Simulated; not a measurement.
Method: DFT PBE, scalar-relativistic, plane waves, PAW. All cells share a 420 eV cutoff and Γ-centred k meshes spaced at most about 0.3 Å⁻¹ (about 0.25 or finer for metals, 2π included). No spin polarisation.

Temperature and zero-point effects are left out.

Two relaxed structures of B₄PdRu₂:

1.

```yaml
crystal:
  lattice:
    - [-2.47505, 2.47505, 2.76627]
    - [2.47505, -2.47505, 2.76627]
    - [2.47505, 2.47505, -2.76627]
  atoms:
    - { symbol: B, position: [0.32335, 0.32335, 0.64669] }
    - { symbol: B, position: [0.32335, 0.67665, 0.00000] }
    - { symbol: B, position: [0.67665, 0.67665, 0.35331] }
    - { symbol: B, position: [0.67665, 0.32335, 0.00000] }
    - { symbol: Ru, position: [0.75000, 0.25000, 0.50000] }
    - { symbol: Ru, position: [0.25000, 0.75000, 0.50000] }
    - { symbol: Pd, position: [0.00000, 0.00000, 0.00000] }
```

2.

```yaml
crystal:
  lattice:
    - [-1.54484, 1.66300, 6.44287]
    - [1.54484, -1.66300, 6.44287]
    - [1.54484, 1.66300, -6.44287]
  atoms:
    - { symbol: B, position: [0.56558, 0.06558, 0.50000] }
    - { symbol: B, position: [0.43025, 0.93025, 0.50000] }
    - { symbol: B, position: [0.35877, 0.35877, 0.00000] }
    - { symbol: B, position: [0.64242, 0.64242, 0.00000] }
    - { symbol: Ru, position: [0.81899, 0.81899, 0.00000] }
    - { symbol: Ru, position: [0.99678, 0.49678, 0.50000] }
    - { symbol: Pd, position: [0.18721, 0.18721, 0.00000] }
```

Question: Which would you expect to be lower, and how large is the difference?

Answer: Cell 1 is lower, by 18 meV/atom. Cell 1 has space group I4/mmm (No. 139), 9.7 Å³/atom and no gap on its mesh; cell 2 has space group Imm2 (No. 44), 9.5 Å³/atom and no gap. Counting B atoms around Pd and Ru (those within 1.25 times the shortest such distance or 1.15 times the sum of covalent radii; a slash parts the counts of unlike sites), cell 1 has Ru 8, Pd 4 and cell 2 has Ru 7/12, Pd 7. Cell 1 holds B–B units of three or more atoms (shortest 1.75 Å); cell 2 holds B–B chains (shortest 1.74 Å). Both come from invented guesses. The lowest form computed isn't among them: it has space group P3m1 (No. 156), 10.0 Å³/atom and lies 65 meV/atom below the best shown.

The k mesh leaves some 4 meV/atom of noise in the energy of each metallic cell. Cells relaxed within their symmetry can be saddle points. Some structure types and database cells were kept out of the candidates from the start, so a known form may be missing.
